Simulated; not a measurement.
The calculation used DFT PBE, scalar-relativistic, plane waves, PAW. All cells share a 420 eV cutoff and Γ-centred k meshes spaced at most about 0.3 Å⁻¹ (2π included). Spin is collinear.

Temperature and zero-point effects are left out.

Compare these two cells of Gd2NF3, each relaxed at this level.

1. (opposed moments near 6.8 μB on the magnetic atoms; signs in the order of the file + − 0 0 0 0)

```xyz
6
Lattice="3.5847 0.0000 0.0000 0.0000 3.5847 0.0000 0.0000 0.0000 6.1770" Properties=species:S:1:pos:R:3 pbc="T T T"
Gd    1.7923    1.7923    4.5152
Gd    0.0000    0.0000    1.6329
N     0.0000    0.0000    3.8298
F     1.7923    0.0000    0.1268
F     0.0000    1.7923    0.1268
F     1.7923    1.7923    2.1224
```

2. (opposed moments near 6.7 μB on the magnetic atoms, averaged by element; signs in the order of the file + + − − 0 0 0 0 0 0 0 0)

```xyz
12
Lattice="5.6269 0.0000 0.0000 0.0000 5.6637 0.0000 0.0000 0.0000 5.6621" Properties=species:S:1:pos:R:3 pbc="T T T"
Gd    4.2201    4.4306    1.2324
Gd    1.4067    1.2331    1.2324
Gd    4.2201    1.2331    4.4297
Gd    1.4067    4.4306    4.4297
N     2.8134    0.0000    0.0000
N     0.0000    0.0000    0.0000
F     2.8134    2.8318    0.0000
F     2.8134    0.0000    2.8310
F     0.0000    0.0000    2.8310
F     0.0000    2.8318    0.0000
F     2.8134    2.8318    2.8310
F     0.0000    2.8318    2.8310
```

Task: Which form is favoured at zero pressure, and by what margin per atom?

Result: Cell 2 is lower, by 159 meV/atom. Cell 1 has space group P4mm (No. 99), 13.2 Å³/atom and a gap of 1.09 eV on its mesh; cell 2 has space group P4_2/mcm (No. 132), 15.0 Å³/atom and a gap of 1.88 eV. Counting F or N atoms around Gd (for each partner element, those within 1.25 times its shortest distance or 1.15 times the sum of covalent radii, where it is the nearest in units of that sum or under 1.3; a plus sign parts groups by distance over the sum of covalent radii), cell 1 has Gd 9 and cell 2 has Gd 2+6. The lower one is the more open, so pressure narrows the difference. In cell 1, Gd on its first site is surrounded by 5 F at 2.39–2.53 Å and 4 N at 2.63 Å; around N lie 1 Gd at 2.20 Å, 4 Gd at 2.63 Å and 8 F at 3.06 Å; F on a site of symmetry 2mm has 2 Gd at 2.34 Å, 2 Gd at 2.53 Å, 6 F at 2.53–2.68 Å and 2 N at 3.06 Å; 2 more sites not described. In cell 2, around Gd lie 2 N at 2.24 Å, 4 F at 2.46 Å and 2 F at 2.66 Å; N is surrounded by 4 Gd at 2.24 Å, 2 N at 2.81 Å and 4 F at 2.83 Å; around F on a site of symmetry 222 lie 4 Gd at 2.46 Å, 4 F at 2.81–2.83 Å and 2 N at 2.83 Å; 1 more site not described. Both come from invented guesses.

Kohn–Sham gaps at this level usually fall short of measured ones. The 4f shell of Gd is treated without a Hubbard U, which places its levels poorly. The magnetic state reached may not be the lowest. Cells relaxed within their symmetry can be saddle points. Some types were kept out of the candidates beforehand, so the set may lack a known form.
